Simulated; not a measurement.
## Structure relaxation of Ba3Al

Method: DFT PBE, scalar-relativistic, plane waves, PAW. Cutoff 420 eV, Γ-centred k mesh, Gaussian smearing, no spin polarisation in the final step.

The start puts Ba3Al on the A15 structure type (Pm-3n, No. 223), with Al in place of Si, Ba in place of Cr, at a guessed volume.

```xyz
8
Lattice="6.4259 0.0000 0.0000 0.0000 6.4259 0.0000 0.0000 0.0000 6.4259" Properties=species:S:1:pos:R:3 pbc="T T T"
Ba    0.0000    3.2130    1.6065
Ba    0.0000    3.2130    4.8195
Ba    1.6065    0.0000    3.2130
Ba    4.8195    0.0000    3.2130
Ba    3.2130    4.8195    0.0000
Ba    3.2130    1.6065    0.0000
Al    0.0000    0.0000    0.0000
Al    3.2130    3.2130    3.2130
```

Cell and atoms relax at zero pressure; the relaxation can't lower the symmetry of the start. After a coarse first stage the cell is made exact in the group found at 0.06 Å.

Energies over the elements count from the elements' standard structures at the same level, with no empirical corrections.

Problem. Which crystal results?

Solution. It keeps Pm-3n (No. 223). The result has the A15 structure. Conventional cell: a = 7.011 Å. Ba has 2 Ba at 3.51 Å, 4 Al at 3.92 Å and 8 Ba at 4.29 Å; Al is coordinated by 12 Ba at 3.92 Å.

```xyz
8
Lattice="7.0106 0.0000 0.0000 0.0000 7.0106 0.0000 0.0000 0.0000 7.0106" Properties=species:S:1:pos:R:3 pbc="T T T"
Ba    0.0000    3.5053    1.7526
Ba    0.0000    3.5053    5.2579
Ba    1.7526    0.0000    3.5053
Ba    5.2579    0.0000    3.5053
Ba    3.5053    5.2579    0.0000
Ba    3.5053    1.7526    0.0000
Al    0.0000    0.0000    0.0000
Al    3.5053    3.5053    3.5053
```

Problem. What are its volume, energy, density and gap?

Solution. The volume per atom is 43.07 Å³, the density is 4.23 g/cm³ and the energy over the elements is 0.10 eV/atom. The gap on the 6×6×6 mesh is 0 eV (a metal).

The final run used a 6×6×6 mesh on its 8-atom cell and 0.10 eV smearing. For metals, differences of a few meV/atom aren't resolved. A structure relaxed within its symmetry needn't be a true minimum. The steps took about 100 core-seconds in all.

Cost: 3 runs of about 1.7 core-minutes in all, on Arm Neoverse V2 (shared hosts).